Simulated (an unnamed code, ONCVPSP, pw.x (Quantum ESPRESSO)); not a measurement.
## From atom to crystal: ONCV potential for nitrogen (N)

- Element: nitrogen (N)
- Generator: ONCVPSP 4.0.1.1 (patched build)
- Type: optimised norm-conserving Vanderbilt (ONCV)
- Functional: LDA (Perdew-Wang 92)
- Relativity: scalar-relativistic
- Frozen core: [He]
- Valence charge: 5
- Reference configuration: 2s2 2p3
- Partial waves: 2s: rc 1.10 bohr, ncon 3, nbas 8, qcut 6.9 1/bohr, 2 projectors, debl 1.6 Ha; 2p: rc 1.85 bohr, ncon 4, nbas 8, qcut 6.1 1/bohr, 3 projectors, debl 3.8 Ha; d scattering state at 0.41 Ha: rc 1.65 bohr, ncon 4, nbas 7, qcut 5.5 1/bohr, 2 projectors, debl 0.3 Ha
- Local potential: polynomial inside 0.90 bohr (lpopt 5, dvloc0 2 Ha)
- Core correction: Teter function, parameters optimised by the program

Atomic tests: cutoffs needed: 20 Ha and 61 Ha (the cutoffs (Ha) at which the residual kinetic energy of the hardest occupied pseudo-wave falls to 1 and 0.1 mHa per electron) The cutoffs count occupied waves only; projector 3 of the p channel, the hardest unoccupied one, needs 57 Ha at the loose tolerance.; ghost test: no bound ghost flagged; GHOST(+) flags only above 600 eV; configuration tests: 1 of 4 tests not solved or not reliable.

Crystal test: bcc N in pw.x 7.5, no spin, 18³ k-points, Fermi–Dirac smearing 0.01 Ry, cutoffs 140/560 Ry. The reference is all-electron LAPW (unnamed code) with the same functional, mesh and smearing; V0 and B0 come from Birch–Murnaghan fits to the pressures at five volumes. Errors are pseudo minus all-electron; Δ is the rms difference of the E(V) curves that follow from these fits, minima aligned, over ±6 % about the mean V0. Mesh and smearing are coarse, so the numbers serve the comparison and aren't converged zero-temperature values; the lattice is a test structure that the element need not adopt. Spin polarisation is left out.

```json
{"V (Å³/atom)": "6.367", "P all-electron (GPa)": "12.97", "P pseudo (GPa)": "843.69"}
{"V (Å³/atom)": "6.534", "P all-electron (GPa)": "6.03", "P pseudo (GPa)": "804.37"}
{"V (Å³/atom)": "6.702", "P all-electron (GPa)": "-0.11", "P pseudo (GPa)": "767.52"}
{"V (Å³/atom)": "6.870", "P all-electron (GPa)": "-5.52", "P pseudo (GPa)": "732.96"}
{"V (Å³/atom)": "7.037", "P all-electron (GPa)": "-10.30", "P pseudo (GPa)": "700.59"}
```

All-electron: a0 = 2.375 Å (V0 = 6.70 Å³/atom), B0 = 230.7 GPa.

Pseudopotential: converged, but broken (pressure over 100 GPa off). The pressure does not cross zero within the volumes sampled, so no fit is given. Atomic configuration tests: 1 of 4 tests not solved or not reliable. A pressure error of this size marks a broken potential; the numbers have no physical meaning.

Problem. At the middle volume, how do free energy and pressure move when the wave cutoff is lowered (ecutrho kept at four times it)?

Solution.

```tsv
cutoff (Ry)	shift of F (meV/atom)	shift of P (GPa)
63	+9.3	+0.10
84	+4.9	+0.01
112	+2.5	-0.05
```

The run at the middle volume (195 k-points, 6 iterations) took about 40 s on one core of a shared host (Neoverse-N1, 64 threads, 124 GiB, load 52).
